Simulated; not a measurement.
## Is this CdHgTe2 structure a true minimum?

It was reached by relaxing an invented guess, and it needn't be the stable form of this composition.

Theory: DFT PBE, scalar-relativistic, plane waves, PAW. Plane waves to 420 eV, a k mesh through Γ of 10×10×8 on the computed 4-atom cell and Gaussian smearing (0.10 eV); no spin polarisation.

The cell below (4 atoms, space group P-4m2 (No. 115)) is relaxed within its symmetry.

```
Cd Hg Te
1.0
     4.69499    0.00000    0.00000
     0.00000    4.69499    0.00000
     0.00000    0.00000    6.62158
Cd Hg Te
1 1 2
Direct
  0.50000 0.50000 0.50000
  0.00000 0.00000 0.00000
  0.50000 0.00000 0.25165
  0.00000 0.50000 0.74835
```

For the test a repeat of it with 8 atoms (edges 4.69, 6.62, 9.39 Å) was strained at random (σ = 1.5 % a component), the atoms were moved at random (σ = 0.15 Å), and all was relaxed again on a coarse 6×4×4 mesh (in the run’s order of axes) with 0.20 eV smearing, with no symmetry imposed.

These runs have no spin–orbit coupling, which can matter for Hg and Te.

Task: Does it come back?

Result: It returns, within 1 meV/atom of the unmoved cell on that mesh and with the same symmetry when read at 0.1 Å (P1 at 0.01 Å, so small strains and shifts remain). So it is stable against the distortions that fit this cell and that this random move excites. Modes that don't fit the cell aren't tested.

Wall-clock times, where recorded: PBE single point (8 atoms), 34 s; PBE cell relaxation (2 runs, 4 to 8 atoms), 58 s to 4.9 min each. They ran on one thread of Intel Xeon 6975P-C (Granite Rapids). Launch command: `dft run input.yaml --threads 1 --pin off --max-ram 3072MiB --backend cpu --events-out ev --progress --plain --runs-dir out`. This isn't a like-for-like benchmark. The hosts were shared, so the times are rough. The program was a development build.
